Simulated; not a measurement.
Is this Al4Ni3Pd structure stable?

The cell was found from a structure generator's guess, not taken from experiment.

These are results of DFT PBE, scalar-relativistic, plane waves, PAW, not measurements. The final run on the 8-atom cell used 420 eV, a Γ-centred 12×12×4 mesh, 0.10 eV smearing and no spin polarisation.

```cif
data_structure
_symmetry_space_group_name_H-M 'P4/mmm'
_symmetry_Int_Tables_number 123
_cell_length_a 2.9257
_cell_length_b 2.9257
_cell_length_c 11.8975
_cell_angle_alpha 90.000
_cell_angle_beta 90.000
_cell_angle_gamma 90.000
_cell_volume 101.84
loop_
_atom_site_label
_atom_site_type_symbol
_atom_site_symmetry_multiplicity
_atom_site_Wyckoff_symbol
_atom_site_fract_x
_atom_site_fract_y
_atom_site_fract_z
_atom_site_occupancy
Al1 Al 2 g 0.00000 0.00000 0.85977 1
Al2 Al 2 g 0.00000 0.00000 0.37990 1
Ni1 Ni 2 h 0.50000 0.50000 0.26026 1
Ni2 Ni 1 d 0.50000 0.50000 0.50000 1
Pd1 Pd 1 c 0.50000 0.50000 0.00000 1
```

Energies over the elements count from the elements' standard structures at the same level, with no fitted energy shifts.

Question: These tests were run: energy against the elements; phonons at Γ; elastic tensor. What do they show?

Answer:

| test | result |
| --- | --- |
| energy against the elements | −0.70 eV/atom |
| phonons at Γ | lowest optical mode 89 cm⁻¹ |
| elastic tensor | least eigenvalue 56 GPa |

It fails none of these tests. Whether a mixture of other phases lies lower isn't tested here. Phonons away from Γ weren't computed.

Trial moments died out on the coarse mesh, so the last step has no spin; another magnetic start might hold. The run for the phonons used a 12×12×4 k mesh and Fermi–Dirac smearing of 0.15 eV. The run for the elastic tensor used a 12×12×4 k mesh and Fermi–Dirac smearing of 0.15 eV.

Wall time of the runs, where recorded: PBE single point (8 atoms), 22 s; PBE cell relaxation (2 runs, 8 atoms), 1.7 to 1.8 min each; PBE elastic-constant run (8 atoms), 16 min; PBE phonon run, 26 min. They ran on one thread of Intel Xeon Platinum 8488C (Sapphire Rapids). Launch command: `dft run input.yaml --threads 1 --pin off --max-ram 2560MiB --backend cpu --events-out ev --progress --plain --runs-dir out`. The times give a sense of scale, and aren't a controlled comparison. The hosts were shared with other jobs. The program was a development build.
